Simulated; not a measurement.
# Relaxing ZrSn₂

These are results of DFT PBE, scalar-relativistic, plane waves, PAW, not measurements. Cutoff 420 eV, Γ-centred k mesh, Gaussian smearing, no spin polarisation in the final step.

The start puts ZrSn₂ on the sites of a reported TbCd2 cell (P6/mmm, No. 191), with Zr in place of Tb, Sn in place of Cd, at a guessed volume.

```xyz
3
Lattice="4.7667 0.0000 0.0000 -2.3834 4.1281 0.0000 0.0000 0.0000 3.3527" Properties=species:S:1:pos:R:3 pbc="T T T"
Zr    0.0000    0.0000    0.0000
Sn    0.0000    2.7521    1.6764
Sn    2.3834    1.3760    1.6764
```

Cell and atoms relax at zero pressure; the relaxation can't lower the symmetry of the start. After a coarse first stage the cell is made exact in the group found at 0.06 Å.

Energies over the elements count from the elements' standard structures at the same level, with no empirical corrections.

Task: Describe the relaxed structure.

Result: It keeps P6/mmm (No. 191). Conventional cell: a = 5.240 Å, c = 3.019 Å. Around Zr lie 2 Zr at 3.02 Å and 12 Sn at 3.38 Å; Sn has 5 Sn at 3.02–3.03 Å and 6 Zr at 3.38 Å.

Space group P6/mmm (No. 191). a = 5.240 Å, b = 5.240 Å, c = 3.019 Å, α = 90.00°, β = 90.00°, γ = 120.00°
| atom | site | symmetry | x | y | z |
| --- | --- | --- | --- | --- | --- |
| Zr | 1a | 6/mmm | 0.0000 | 0.0000 | 0.0000 |
| Sn | 2d | -6m2 | 0.3333 | 0.6667 | 0.5000 |

Task: What are its volume, energy, density and gap?

Result: The volume per atom is 23.92 Å³, the density is 7.60 g/cm³ and the energy over the elements is -0.10 eV/atom. The gap on the 12×12×16 mesh is 0 eV (a metal).

The final run used a 12×12×16 mesh on its 3-atom cell and 0.10 eV smearing. The k mesh leaves about 4 meV/atom of noise in metals. Symmetry constrained the relaxation, so the result can be a saddle point.

Cost: 3 runs of about 2.1 core-minutes in all, on Intel Xeon Platinum 8259CL (Skylake/Cascade Lake) (shared hosts).